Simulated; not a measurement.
All numbers below come from an electronic-structure code, DFT PBE, scalar-relativistic, plane waves, PAW. Settings: cutoff 420 eV, Γ-centred meshes spaced at most about 0.3 Å⁻¹ (2π included), Gaussian smearing. No spin polarisation.

All energies are static (0 K, no zero-point motion).

Two forms of AlB2P3 were relaxed alike.

1.

```
Al B P
1.0
     5.94853    0.00000    0.00000
    -2.97427    5.15158    0.00000
     0.00000    0.00000    5.72848
Al B P
2 4 6
Direct
  0.66667 0.33333 0.00407
  0.33333 0.66667 0.00407
  0.00000 0.00000 0.99419
  0.32220 0.00000 0.50309
  0.00000 0.32220 0.50309
  0.67780 0.67780 0.50309
  0.00000 0.00000 0.36080
  0.66667 0.33333 0.41085
  0.33333 0.66667 0.41085
  0.29515 0.00000 0.85196
  0.00000 0.29515 0.85196
  0.70485 0.70485 0.85196
```

2.

```
Al B P
1.0
     3.41537    0.00000    0.00000
    -1.70768    2.95779    0.00000
     0.00000    0.00000    8.64960
Al B P
1 2 3
Direct
  0.00000 0.00000 0.33739
  0.33333 0.66667 0.98544
  0.66667 0.33333 0.68598
  0.33333 0.66667 0.21382
  0.00000 0.00000 0.61345
  0.66667 0.33333 0.91391
```

Question: Which would you expect to be lower, and how large is the difference?

Answer: Cell 1 is lower, by 10 meV/atom. Cell 1 has Al and B ordered on wurtzite sites, space group P31m (No. 157), 14.6 Å³/atom and a gap of 0.96 eV on its mesh; cell 2 has Al and B ordered on zinc blende sites, space group P3m1 (No. 156), 14.6 Å³/atom and a gap of 0.22 eV. In cell 1, Al is surrounded by 4 P at 2.28–2.33 Å; around B on a site of symmetry 3m lie 3 P at 1.94 Å and 1 P at 2.10 Å; around P on a site of symmetry 3m lie 4 B at 2.08–2.10 Å; 3 more sites not described. In cell 2, Al is surrounded by 3 P at 2.24 Å and 1 P at 2.39 Å; B on its first site is surrounded by 4 P at 1.98–2.07 Å; around P on its first site lie 1 B at 1.98 Å and 3 Al at 2.24 Å; 3 more sites not described. Both come from invented guesses. Shaken at random and relaxed again, cell 1 came back. Shaken at random and relaxed again, cell 2 came back. The lowest form computed isn't among them: it has Al and B ordered on zinc blende sites, space group I-4m2 (No. 119), 14.5 Å³/atom and lies 32 meV/atom below the best shown.

Kohn–Sham gaps at this level usually fall short of measured ones. Some structure types and database cells were kept out of the candidates from the start, so a known form may be missing.
